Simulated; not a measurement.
Input

```yaml
crystal:
  lattice:
    - [0.0, 3.6071910764, 3.6071910764]
    - [3.6071910764, 0.0, 3.6071910764]
    - [3.6071910764, 3.6071910764, 0.0]
  atoms:
    - { symbol: Mg, position: [0.125, 0.125, 0.125] }
    - { symbol: Mg, position: [0.875, 0.875, 0.875] }
hamiltonian:
  xc: revpbe
  pseudopotentials:
    kind: paw
    paw:
      Mg: "pseudopotentials/Mg.paw"
basis:
  ecutwfc: 420
  fft_grid_basis: typed
kpoints:
  mp_grid: { grid: [9, 9, 9], shift: [0, 0, 0] }
magnetization:
  spin_polarized: false
scf:
  occupations: { method: fermi_dirac, width: 0.1 }
  lower_state_search: "off"
output:
  stress: true
```

and its output:

```
Engine: dft, aarch64-unknown-linux-gnu
Pseudopotentials: kind: paw
Pseudopotential: Mg, paw, valence charge 10, recommended cutoff 420 eV (normal) 
Functional definition: revPBE
  parameter kappa = 1.245
  parameter beta = 0.06672455060314922
  exchange = pbe_x(kappa = kappa, mu = beta*pi^2/3)
  correlation = pbe_c(beta = beta)
Crystal: 2 atoms, lattice volume = 93.872 Å³
Basis set: ecut = 420 eV, 1837 PW (Γ)
Bands: 14, of which v1, the nominal top of the filled ones, is band 10 counted from 1 (9 counted from 0)
Symmetry: 48 space group operations
Space group: Fd-3m (ITA 227), of the structure as read, at distance tolerance 4.5e-5 Å
k-points: 35 of 729
Non-local potential: Mg, projectors of the file, l = 0: 3, l = 1: 2, l = 2: 1
PAW form: soft (Blöchl's): semilocal exchange-correlation on the pseudo side does not see the compensation charge
PAW frozen core: Mg, regenerated for the run's functional, and the local potential with it (the file was generated under x = pbe(κ = 0.804, μ = 0.2195149727645171), c = pbe(β = 0.06672455060314922))
PAW one-centre angular grid: Mg, 110 points (default); XC on 64 Gauss nodes
Initial density: superposition of atomic densities (neutral atoms: chi_scale 0, normalization atom), corrected by the library's trained network
Initial wavefunctions: pseudopotential atomic-orbital guess
Functional: x = revpbe(κ = 1.245, μ = 0.2195149727645171), c = pbe(β = 0.06672455060314922)
SCF iter   1: F=—  HF=-3850.156687 eV  |F-HF|=—  |Δ(HF+E_count)|=         —  Δρ=1.77e-3  dr2=3.04e-3  ethr=1.77e-3  ⟨swp⟩=5.7  Hψ=2672  notcnv=0
SCF iter   2: F=—  HF=-3850.156545 eV  |F-HF|=—  |Δ(HF+E_count)|=   1.42e-4  Δρ=8.38e-4  dr2=6.18e-4  ethr=1.52e-5  ⟨swp⟩=2.0  Hψ=1136  notcnv=0
SCF iter   3: F=—  HF=-3850.156283 eV  |F-HF|=—  |Δ(HF+E_count)|=   2.62e-4  Δρ=3.00e-4  dr2=1.17e-4  ethr=3.09e-6  ⟨swp⟩=2.0  Hψ=837  notcnv=0
SCF iter   4: F=—  HF=-3850.156297 eV  |F-HF|=—  |Δ(HF+E_count)|=   1.47e-5  Δρ=1.18e-4  dr2=3.01e-5  ethr=5.87e-7  ⟨swp⟩=2.3  Hψ=638  notcnv=0
SCF iter   5: F=—  HF=-3850.156296 eV  |F-HF|=—  |Δ(HF+E_count)|=   9.62e-7  Δρ=3.05e-5  dr2=1.77e-6  ethr=1.51e-7  ⟨swp⟩=1.4  Hψ=504  notcnv=0
SCF iter   6: F=-3850.156296 eV  HF=-3850.156296 eV  |F-HF|=5.17e-9  |Δ(HF+E_count)|=   3.49e-8  Δρ=2.45e-6  dr2=1.65e-8  ethr=5.00e-10  ⟨swp⟩=3.0  Hψ=1884  notcnv=0
SCF 1 converged in 6 iterations: F = -3850.156296 eV  dr2 = 1.65e-8
SCF converged after 6 iterations
Free energy (F): -3850.156296 eV
Harris-Foulkes:  -3850.156296 eV  (|F-HF|=5.17e-9)
Internal energy: -3850.108353 eV  (E = F + TS)
E sigma→0 (E₀):  -3850.132325 eV
Entropy (-TS):   -0.047943 eV (-23.972 meV/atom)
Fermi energy:    1.256348 eV
--- Per-component energies (eV) ---
  E_band       = -809.010864
  E_kinetic    = 145.539375
  E_local      = -3918.690706  (includes V_loc(G=0)·N_el)
  E_nonlocal   = 192.893749
  E_hartree    = 1448.990198
  E_xc         = -53.591411
  E_vxc        = -68.752686  (∫ρ·V_xc dr)
  E_paw        = -590.027444  (= ΣΔE_a)
  E_vpaw       = -57.984604  (= ΣTr[D̂ρ^β])
  E_aug_tail   = -0.000007  (compensation charges beyond the density's cutoff)
  E_ewald      = -1075.185379
  E_core_change = -0.036727  (= ΣΔE_core)
  E_smearing   = -0.047943  (= −TS)
  E_closure    = 0.000000  (closes the sum)
  Σ components = -3850.156296   (vs F -3850.156296, Δ=0.00e0)
--- Stress (GPa, compression-positive) ---
       -0.873174      -0.000000      -0.000000
       -0.000000      -0.873174       0.000000
       -0.000000       0.000000      -0.873174
  P = ⅓ Tr σ = -0.8732 GPa (-8.732 kbar)
```

The revPBE equation of state behind this (2 atoms in its input) took 1 s of wall time on 2 threads (processor not recorded). The program was a development build.
